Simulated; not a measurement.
Polymorphs of Zr3MoS

Theory: DFT PBE, scalar-relativistic, plane waves, PAW. All cells share a 420 eV cutoff and Γ-centred k meshes spaced at most about 0.3 Å⁻¹ (about 0.25 or finer for metals, 2π included). No spin polarisation.

The zero of energy is the elements' standard structures at the same level; no fitted shifts are applied.

These are static total energies at zero pressure. Larger cells and other orderings weren't all tried, so the list isn't exhaustive. The reference form of S is held partly by dispersion forces, which this level lacks.

Invented guesses were relaxed alike, and ends that match in structure were merged. ΔE counts from the first row. Coordination counts Mo or Zr atoms around S (for each partner element, those within 1.25 times its shortest distance or 1.15 times the sum of covalent radii, where it is the nearest in units of that sum or under 1.3; the shortest distance is added where it exceeds 1.18 times the sum of covalent radii). The ends were matched against large subsets of the Crystallography Open Database and the Materials Project, so a missing match doesn't prove that a structure is unreported.

| # | reached from | type and space group | atoms | Å³/atom | coordination | ΔE (meV/atom) | gap on mesh (eV) | in databases | checks |
| --- | --- | --- | --- | --- | --- | --- | --- | --- | --- |
| 1 | a relaxed cell, shaken at random and relaxed again | P4mm (No. 99) | 5 | 20.3 | S 6 | 0 | 0.00 | no match | no imaginary mode on a 2×2×1 q mesh |
| 2 | random cell | P4/mmm (No. 123) | 5 | 20.2 | S 6 | 16 | 0.00 | no match | - |
| 3 | Ca3GeO type (Pm-3m) | antiperovskite, Pm-3m (No. 221) | 5 | 21.6 | S 6 | 519 | 0.00 | no match | - |
| 4 | TlTcO3 type (Pm-3m) | antiperovskite, Pm-3m (No. 221) | 5 | 25.2 | S 12 from 3.5 Å | 1329 | 0.00 | no match | - |
| 5 | random cell | P4/mmm (No. 123) | 5 | 24.4 | S 2 | 1921 | 0.00 | no match | - |

The lowest: Space group P4mm (No. 99), tetragonal, a = 3.481 Å, c = 8.372 Å. Around Zr on its first site lie 1 S at 2.55 Å, 4 Mo at 2.91 Å, 1 Zr at 3.09 Å and 4 Zr at 3.48 Å; Zr on its second site has 1 S at 2.74 Å, 4 Mo at 2.90 Å, 5 Zr at 3.09–3.26 Å and 4 Zr at 3.48 Å; Zr on its third site is surrounded by 4 S at 2.54 Å, 4 Zr at 3.26 Å, 4 Zr at 3.48 Å and 1 Mo at 3.66 Å; around Mo lie 8 Zr at 2.90–2.91 Å, 4 Mo at 3.48 Å and 1 Zr at 3.66 Å; S is surrounded by 5 Zr at 2.54–2.55 Å and 1 Zr at 2.74 Å. Its energy over the elements is −0.62 eV/atom. A negative formation energy is needed for stability but isn't enough: competing phases decide. An observed structure of this formula, if there is one, may be missing.

```
Zr Mo S
1.0
     3.48130    0.00000    0.00000
     0.00000    3.48130    0.00000
     0.00000    0.00000    8.37203
Zr Mo S
3 1 1
Direct
  0.00000 0.00000 0.32542
  0.00000 0.00000 0.69409
  0.50000 0.50000 0.94847
  0.50000 0.50000 0.51087
  0.00000 0.00000 0.02116
```

The second: Space group P4/mmm (No. 123), tetragonal, a = 3.522 Å, c = 8.126 Å. Zr on a site of symmetry 4mm has 1 S at 2.55 Å, 4 Mo at 2.92 Å, 1 Zr at 3.03 Å and 8 Zr at 3.52–3.56 Å; Zr on a site of symmetry 4/mmm has 4 S at 2.49 Å, 12 Zr at 3.52–3.56 Å and 2 Mo at 4.06 Å; around Mo lie 8 Zr at 2.92 Å; S is surrounded by 6 Zr at 2.49–2.55 Å. Counting Mo or Zr atoms around S, the first and the second both have S 6. Shaken at random and relaxed again, row 2 falls into row 1, 16 meV/atom lower, so it is a saddle point or a shallow minimum. Cells without such a test can be saddle points.

```
Zr Mo S
1.0
     3.52224    0.00000    0.00000
     0.00000    3.52224    0.00000
     0.00000    0.00000    8.12568
Zr Mo S
3 1 1
Direct
  0.00000 0.00000 0.68663
  0.00000 0.00000 0.31337
  0.50000 0.50000 0.00000
  0.50000 0.50000 0.50000
  0.00000 0.00000 0.00000
```

Some types were kept out of the candidates beforehand, so the set may lack a known form.
